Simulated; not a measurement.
One element of this relaxed crystal is hidden as X:

```
cell (Å)
  4.274 0.000 0.000
  0.000 4.274 0.000
  0.000 0.000 4.274
  Cs 0.5000 0.5000 0.5000
  X 0.0000 0.0000 0.0000
```

All-electron LAPW under r²SCAN, scalar-relativistic and without spin polarisation, finds it within 0.01 GPa of zero pressure, with a formation energy of -0.36 eV/atom from the elements, a gap of 1.32 eV. The structure needn't be the ground state.

Which element is X?

Au, which makes the crystal CsAu. Neighbours weren't tried against these numbers.

Of two timed runs behind this (inputs of 2 atoms), the shorter needed 13 s of wall time and the longer 39 s, on one thread of Arm Neoverse V1. The hosts were shared with other jobs. The program was a development build.
